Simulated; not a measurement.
Molecular dynamics on a 2×2×1 supercell (16 atoms) of In2AsN (ordering on zincblende), relaxed with r2SCAN. Forces come from PBEsol: a Nosé-Hoover thermostat at fixed volume, 800 K, steps of 1 fs. Spin polarisation is off, nuclei are classical, and the run is far too short for thermal averages. The structure comes from a prototype and may be hypothetical.

```yaml
crystal:
  lattice:
    - [7.8582587565, 0.0, 0.0]
    - [0.0, 7.8582587565, 0.0]
    - [0.0, 0.0, 5.5226330417]
  atoms:
    - { symbol: "N", position: [0.0, 0.0, 0.0] }
    - { symbol: In, position: [0.0, 0.25, 0.8002685203] }
    - { symbol: As, position: [0.25, 0.25, 0.5] }
    - { symbol: In, position: [0.25, 0.0, 0.1997314797] }
    - { symbol: "N", position: [0.0, 0.5, 0.0] }
    - { symbol: In, position: [0.0, 0.75, 0.8002685203] }
    - { symbol: As, position: [0.25, 0.75, 0.5] }
    - { symbol: In, position: [0.25, 0.5, 0.1997314797] }
    - { symbol: "N", position: [0.5, 0.0, 0.0] }
    - { symbol: In, position: [0.5, 0.25, 0.8002685203] }
    - { symbol: As, position: [0.75, 0.25, 0.5] }
    - { symbol: In, position: [0.75, 0.0, 0.1997314797] }
    - { symbol: "N", position: [0.5, 0.5, 0.0] }
    - { symbol: In, position: [0.5, 0.75, 0.8002685203] }
    - { symbol: As, position: [0.75, 0.75, 0.5] }
    - { symbol: In, position: [0.75, 0.5, 0.1997314797] }
kpoints:
  mp_grid: { grid: [2, 2, 2] }
hamiltonian:
  xc: pbesol
scf:
  occupations: { method: fermi_dirac, width: 0.069 }
md:
  ensemble: nvt_nose_hoover
  temperature: 800
  timestep: 1.0
  n_steps: 40
  initial_velocities: maxwell_boltzmann
  seed: 4737
```

Command: `dft run input.yaml --threads 4 --pin off --max-ram 3686MiB --backend cpu --events-out ev --progress --plain --runs-dir out`. Wall time 2.4 min on 4 threads of Arm Neoverse V1, with other jobs on the host; peak host memory 1.3 GiB.

```tsv
step	t (fs)	T (K)	free energy F from step 0 (meV/atom)	kinetic energy (meV/atom)	largest force (eV/Å)
0	0	800	0.0	96.9	0.16
1	1	800	0.0	96.9	0.18
2	2	797	0.3	96.6	0.22
3	3	792	1.0	96.0	0.32
4	4	784	1.9	95.0	0.43
5	5	774	3.2	93.8	0.55
6	6	761	4.7	92.2	0.66
7	7	746	6.5	90.4	0.78
8	8	730	8.5	88.4	0.89
9	9	712	10.7	86.2	1.00
10	10	692	13.1	83.9	1.11
11	11	672	15.6	81.4	1.21
12	12	651	18.1	78.9	1.30
13	13	630	20.7	76.3	1.38
14	14	609	23.2	73.8	1.46
15	15	589	25.7	71.3	1.52
16	16	569	28.1	69.0	1.56
17	17	551	30.3	66.8	1.59
18	18	534	32.4	64.7	1.61
19	19	519	34.3	62.9	1.61
20	20	505	36.0	61.2	1.59
21	21	493	37.5	59.8	1.56
22	22	483	38.7	58.6	1.52
23	23	475	39.8	57.6	1.48
24	24	468	40.6	56.8	1.53
25	25	463	41.3	56.1	1.56
26	26	459	41.8	55.7	1.60
27	27	456	42.2	55.3	1.63
28	28	455	42.5	55.1	1.65
29	29	453	42.8	54.9	1.68
30	30	453	42.9	54.9	1.69
31	31	452	43.0	54.8	1.70
32	32	452	43.1	54.8	1.71
33	33	452	43.2	54.8	1.71
34	34	452	43.3	54.8	1.71
35	35	452	43.5	54.8	1.71
36	36	452	43.6	54.7	1.69
37	37	451	43.8	54.6	1.68
38	38	450	44.1	54.5	1.66
39	39	448	44.4	54.3	1.69
40	40	447	44.7	54.1	1.71
```

The temperature goes from 800 K to 447 K in 40 fs. The thermostat hasn't had time to restore it. The atoms start on their lattice sites with kinetic energy alone, so much of it first passes into potential energy. By the last step the atoms have moved 0.13 Å in the root mean square, the drift of the whole cell taken out, 0.23 Å at most.

Positions (Å) and forces (eV/Å) at step 40:
```
N    0.002  -0.048   0.039    -0.103   0.476  -0.363
In   0.022   1.980   4.460    -0.535  -0.163  -0.399
As   1.976   1.993   2.784    -1.129   0.418  -1.054
In   1.904   0.109   1.049     0.394  -0.802   0.631
N    0.010   3.920   0.071     0.381  -0.657   0.052
In   0.016   5.822   4.638     0.312   0.478  -1.613
As   2.075   5.984   2.805    -1.144  -0.205  -0.254
In   2.047   3.969   1.063     0.114   0.369   0.564
N    3.896  -0.048   0.001    -0.083   0.244   0.134
In   3.728   1.863   4.457     1.365   0.469   0.623
As   5.763   1.908   2.902     0.612   0.018  -0.573
In   5.879   0.018   0.953    -0.144   0.247   1.048
N    3.954   3.906  -0.075    -0.056  -0.037   0.069
In   4.034   5.958   4.374    -0.015  -0.645   0.266
As   5.961   5.874   2.673     0.612   0.023   0.141
In   5.906   3.843   1.014    -0.583  -0.234   0.728
```
